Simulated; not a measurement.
Structures of HfZn: which is lowest?

Plane-wave DFT with scalar-relativistic PAW potentials, cutoff 500 eV, Γ-centred meshes chosen by cell and gap, Gaussian smearing with energies taken to zero width. Every cell was relaxed (cell and atoms) in a run of its own, within the symmetry of its start. Functional: r2SCAN.

Relaxed structures (starts from databases or built by putting these elements on another compound's sites):
A. Fd-3m, 4 atoms in the computed cell, a = 6.654 Å; sites (symmetry × multiplicity) Hf -43m × 8, Zn -43m × 8; start: built
B. P6_3/mmc, 4 atoms in the computed cell, a = 2.969 Å, c = 9.727 Å; sites (symmetry × multiplicity) Hf -3m. × 2, Zn -6m2 × 2; start: built

**Question.** Rank them by energy. Could pressure change the order?

**Answer.**
| structure | group | E − E(lowest) (meV/atom) | V (Å³/atom) | gap on mesh (eV) |
| --- | --- | --- | --- | --- |
| B | P6_3/mmc | 0.0 | 18.56 | 0.00 |
| A | Fd-3m | 293 | 18.42 | 0.00 |

B is lowest, 293 meV/atom under A. The two lowest differ in volume by under 3 %, too little for a first-order estimate of what pressure does to that pair (other pairs aren't weighed here); with rigid cells even 3 % in favour of the higher one would need about 84 GPa. Other structures may lie lower than all of these, and vibrations aren't counted.

Spin-orbit coupling is left out, which matters for the bands of heavy elements.

Time and hardware: of two timed runs behind this (r2SCAN cell relaxation; inputs of 4 atoms), the shorter needed 64 s of wall time and the longer 7.5 min, on one thread of Intel Xeon 6975P-C (Granite Rapids) or Intel Xeon at 2.7 GHz. Launch command: `dft run input.yaml --threads 1 --pin off --max-ram 2560MiB --backend cpu --events-out ev --progress --plain --runs-dir out`. The hosts were shared, so the times are rough. The program was a development build.
